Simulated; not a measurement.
Theory: DFT PBE, scalar-relativistic, plane waves, PAW. Settings: cutoff 420 eV, Γ-centred meshes spaced at most about 0.3 Å⁻¹, and about 0.25 Å⁻¹ or finer for metals (2π included), Gaussian smearing. No spin polarisation.

Each guess is relaxed in cell and atoms at zero pressure, on a coarse mesh first where it starts far from rest and then on a converged one. The steps can't lower the symmetry of the start, but it can rise. Energies are static (0 K, no zero-point motion).

Two unrelaxed guesses for Ti2NbB3:

Guess 1.

```cif
data_structure
_symmetry_space_group_name_H-M 'P4/mmm'
_symmetry_Int_Tables_number 123
_cell_length_a 3.4022
_cell_length_b 3.4022
_cell_length_c 5.9585
_cell_angle_alpha 90.000
_cell_angle_beta 90.000
_cell_angle_gamma 90.000
_cell_volume 68.97
loop_
_atom_site_label
_atom_site_type_symbol
_atom_site_symmetry_multiplicity
_atom_site_Wyckoff_symbol
_atom_site_fract_x
_atom_site_fract_y
_atom_site_fract_z
_atom_site_occupancy
Ti1 Ti 1 b 0.00000 0.00000 0.50000 1
Ti2 Ti 1 c 0.50000 0.50000 0.00000 1
Nb1 Nb 1 a 0.00000 0.00000 0.00000 1
B1 B 2 e 0.00000 0.50000 0.50000 1
B2 B 1 d 0.50000 0.50000 0.50000 1
```

Guess 2.

```cif
data_structure
_symmetry_space_group_name_H-M 'P4/mmm'
_symmetry_Int_Tables_number 123
_cell_length_a 2.8304
_cell_length_b 2.8304
_cell_length_c 10.5323
_cell_angle_alpha 90.000
_cell_angle_beta 90.000
_cell_angle_gamma 90.000
_cell_volume 84.37
loop_
_atom_site_label
_atom_site_type_symbol
_atom_site_symmetry_multiplicity
_atom_site_Wyckoff_symbol
_atom_site_fract_x
_atom_site_fract_y
_atom_site_fract_z
_atom_site_occupancy
Ti1 Ti 2 h 0.50000 0.50000 0.86814 1
Nb1 Nb 1 a 0.00000 0.00000 0.00000 1
B1 B 2 g 0.00000 0.00000 0.66477 1
B2 B 1 d 0.50000 0.50000 0.50000 1
```

Question: Where do they end, and which end is lower?

Answer: Guess 2 ends lower, by 0.96 eV/atom. Guess 1: P4/mmm at 11.5 Å³/atom → P4/mmm at 13.1 Å³/atom; Guess 2: P4/mmm at 14.1 Å³/atom → P4/mmm at 11.6 Å³/atom. Counting B atoms around Nb and Ti (those within 1.25 times the shortest such distance or 1.15 times the sum of covalent radii; a plus sign parts nearer from farther groups; the shortest distance is added where it is long for a bond; a slash parts the counts of unlike sites), the end of guess 1 has Ti 2/4, Nb 8+8 from 3.1 Å and the end of guess 2 has Ti 5, Nb 2+8 from 4.0 Å. The end of guess 2 holds B–B pairs (shortest 1.68 Å); in the end of guess 1 the shortest B–B distance is 2.04 Å, near bonding range too. End of guess 1. Conventional cell: a = 4.084 Å, c = 4.709 Å. Around Ti on its first site lie 4 B at 2.04 Å and 2 Nb at 2.35 Å; Nb is surrounded by 2 Ti at 2.35 Å and 4 Ti at 2.89 Å; around B on a site of symmetry mmm lie 2 B at 2.04 Å and 2 Ti at 2.04 Å; 2 more sites not described. End of guess 2. Conventional cell: a = 2.673 Å, c = 9.745 Å. Around Ti lie 5 B at 2.32–2.40 Å, 4 Ti at 2.67 Å and 4 Nb at 3.18 Å; around Nb lie 4 Nb at 2.67 Å and 8 Ti at 3.18 Å; around B on a site of symmetry 4mm lie 1 B at 1.68 Å, 4 B at 2.07 Å and 4 Ti at 2.40 Å; 1 more site not described.

Ends held by symmetry can be saddle points. Neither end is the lowest form computed: that has space group P-3m1 (No. 164) and lies 0.63 eV/atom below the better end. Even the lowest of the cells shown lies +0.19 eV/atom against the elements. Some types were kept out of the candidates beforehand, so the set may lack a known form.
